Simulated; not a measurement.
# Where the states of GaBi lie

```cif
data_structure
_symmetry_space_group_name_H-M 'F-43m'
_symmetry_Int_Tables_number 216
_cell_length_a 6.4527
_cell_length_b 6.4527
_cell_length_c 6.4527
_cell_angle_alpha 90.000
_cell_angle_beta 90.000
_cell_angle_gamma 90.000
_cell_volume 268.68
loop_
_atom_site_label
_atom_site_type_symbol
_atom_site_symmetry_multiplicity
_atom_site_Wyckoff_symbol
_atom_site_fract_x
_atom_site_fract_y
_atom_site_fract_z
_atom_site_occupancy
Ga1 Ga 4 a 0.00000 0.00000 0.00000 1
Bi1 Bi 4 d 0.25000 0.25000 0.75000 1
```

The runs use the primitive cell with vectors (0.000, 3.226, 3.226), (3.226, 0.000, 3.226), (3.226, 3.226, 0.000) Å, to which the k mesh refers.

Symmetry: F-43m, No. 216, cubic system. Conventional cell: a = 6.453 Å, b = 6.453 Å, c = 6.453 Å, α = 90.00°, β = 90.00°, γ = 90.00°. Around Ga (site symmetry -43m) lie 4 Bi at 2.79 Å. Around Bi (site symmetry -43m) lie 4 Ga at 2.79 Å.

The structure comes from a relaxation in the same program, started in the zincblende type, and has space group F-43m. Whether it is a known phase or the ground state wasn't checked.

No spin–orbit coupling, which matters for the heavy atoms here.

Theory: DFT, PBE, all-electron LAPW, scalar-relativistic.

The runs use a Γ-centred 10×10×10 k mesh, Fermi–Dirac smearing of 0.03 eV, basis error target 0.5 meV/atom, no spin polarisation.

States per eV and cell, averaged over 0.4 eV, from -6.6 to 4.4 eV, with energies (bin centres) from the Fermi level; empty bins are left out. 

```csv
E (eV),total
-6.5,0.00
-6.1,2.14
-5.7,1.19
-5.3,0.59
-4.9,0.37
-4.5,0.26
-4.1,0.17
-3.7,0.12
-3.3,0.08
-2.9,1.37
-2.5,1.39
-2.1,1.84
-1.7,1.82
-1.3,1.64
-0.9,1.27
-0.5,0.57
-0.1,0.22
0.3,0.17
0.7,0.44
1.1,0.88
1.5,2.05
1.9,1.24
2.3,0.87
2.7,0.84
3.1,1.09
3.5,1.86
3.9,1.38
4.3,1.22
```

The run behind this (2 atoms in its input) needed 50 s of wall time on one thread (processor not recorded). The program was a development build.
